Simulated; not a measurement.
**Equation of state of bismuth, hcp**

All numbers below come from DFT, revPBE, plane waves (420 eV) with PAW, scalar-relativistic. (PAW data from PBE, frozen cores regenerated.)

The cell is scaled uniformly from the relaxed one, with fractional coordinates and shape fixed. Energies are extrapolated to zero smearing, pressures are those at the given smearing. Magnetic state: spin not included.

| V (Å³/atom) | E − E₀ (meV/atom) | P (GPa) |
| --- | --- | --- |
| 28.396 | 86.4 | 8.32 |
| 29.686 | 34.3 | 4.86 |
| 30.977 | 7.2 | 2.10 |
| 32.268 | 0.0 | -0.10 |
| 33.558 | 8.8 | -1.86 |
| 34.849 | 30.2 | -3.25 |
| 36.140 | 61.8 | -4.35 |

Fit a third-order Birch-Murnaghan equation.

V₀ = 32.16 Å³/atom, B₀ = 50 GPa, B₀′ = 4.6.

Time and hardware: 7 timed runs behind this (revPBE equation of state) needed 2 to 3.6 s of wall time each (median 2.4 s), on 2 threads of Intel Xeon Platinum 8488C (Sapphire Rapids). Shared hosts; development build.
